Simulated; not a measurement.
Ga, omega (AlB2-type): geometry optimisation

Level of theory: DFT, revPBE, plane waves (420 eV) with PAW, scalar-relativistic. (PAW data from PBE, frozen cores regenerated.)

k-point mesh 8×8×11, Fermi-Dirac smearing 0.1 eV, no spin polarisation. Cell and atoms relax.

Starting structure:

```yaml
crystal:
  lattice:
    - [4.8020307411, 0.0, 0.0]
    - [-2.4010153706, 4.1586806116, 0.0]
    - [0.0, 0.0, 2.9436448443]
  atoms:
    - { symbol: Ga, position: [0.0, 0.0, 0.0] }
    - { symbol: Ga, position: [0.3333333333, 0.6666666667, 0.5] }
    - { symbol: Ga, position: [0.6666666667, 0.3333333333, 0.5] }
hamiltonian:
  xc: revpbe
  pseudopotentials:
    kind: paw
    paw:
      Ga: "pseudopotentials/Ga.paw"
basis:
  ecutwfc: 420
  fft_grid_basis: typed
kpoints:
  mp_grid: { grid: [8, 8, 11], shift: [0, 0, 0] }
magnetization:
  spin_polarized: false
scf:
  occupations: { method: fermi_dirac, width: 0.1 }
relax:
  max_steps: 60
  f_tol: 0.01
  cell: {}
output:
  write_density: true
  write_potential: true
  elf: true
  volumetric_format: npy
```

Task: What cell does the relaxation end in?

Result: P6/mmm with a = 4.748 Å, c = 3.048 Å (c/a = 0.642); 19.84 Å³ per atom against 19.59 at the start (1.2 %).

Task: How much energy does the relaxation gain?

Result: 1.9 meV per atom.

The revPBE relaxation behind this (3 atoms in its input) took 17 s (wall time) on 2 threads (processor not recorded). The program was a development build.
